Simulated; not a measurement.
Level of theory: DFT PBE, scalar-relativistic, plane waves, PAW. Settings: cutoff 420 eV, Γ-centred meshes spaced at most about 0.3 Å⁻¹ (2π included), Gaussian smearing. No spin polarisation in the final relaxations.

Temperature and zero-point effects are left out.

Compare these two cells of Te₂Pb₃Se, each relaxed at this level.

A.

```yaml
crystal:
  lattice:
    - [-2.28114, 9.66595, 2.31438]
    - [2.28114, -9.66595, 2.31438]
    - [2.28114, 9.66595, -2.31438]
  atoms:
    - { symbol: Te, position: [0.65497, 0.98675, 0.66822] }
    - { symbol: Te, position: [0.31854, 0.98675, 0.33178] }
    - { symbol: Pb, position: [0.84032, 0.00130, 0.83902] }
    - { symbol: Pb, position: [0.16228, 0.00130, 0.16098] }
    - { symbol: Pb, position: [0.54872, 0.04872, 0.50000] }
    - { symbol: Se, position: [0.97204, 0.97204, 0.00000] }
```

B.

```yaml
crystal:
  lattice:
    - [-2.28673, 2.28673, 9.67105]
    - [2.28673, -2.28673, 9.67105]
    - [2.28673, 2.28673, -9.67105]
  atoms:
    - { symbol: Te, position: [0.83177, 0.83177, 0.00000] }
    - { symbol: Te, position: [0.16823, 0.16823, 0.00000] }
    - { symbol: Pb, position: [0.66027, 0.66027, 0.00000] }
    - { symbol: Pb, position: [0.33973, 0.33973, 0.00000] }
    - { symbol: Pb, position: [0.00000, 0.00000, 0.00000] }
    - { symbol: Se, position: [0.50000, 0.50000, 0.00000] }
```

Question: Which is lower in energy, and by how much?

Answer: They are level within the accuracy (3 meV/atom apart, with A the lower in these runs). A has Te and Se ordered on rock salt sites, space group Imm2 (No. 44), 34.0 Å³/atom and a gap of 0.72 eV on its mesh; B has Te and Se ordered on rock salt sites, space group I4/mmm (No. 139), 33.7 Å³/atom and a gap of 0.52 eV. Counting Se or Te atoms around Pb (for each partner element, those within 1.25 times its shortest distance or 1.15 times the sum of covalent radii, where it is the nearest in units of that sum or under 1.3; a plus sign parts groups by distance over the sum of covalent radii; a slash parts the counts of unlike sites), A has Pb 4+2/6 and B has Pb 6. Both come from invented guesses. A third cell relaxed alike, in P-3m1, lies 10 meV/atom below the lower of the two.

These runs have no spin–orbit coupling, which can matter for Pb and Te. Kohn–Sham gaps at this level usually fall short of measured ones. The missing spin–orbit coupling can work the other way here. Cells relaxed within their symmetry can be saddle points. The Imm2 cell of Te2Pb3Se came from shaking the I4/mmm one.

Cost: 3 of the runs behind this (PBE cell relaxation; inputs of 6 atoms) took 26 s to 4.6 min of wall time each, on one thread of AMD EPYC 9R45 (Zen 5). Launch command: `dft run input.yaml --threads 1 --pin off --max-ram 2560MiB --backend cpu --events-out ev --progress --plain --runs-dir out`. The hosts were shared, and the program was a development build.
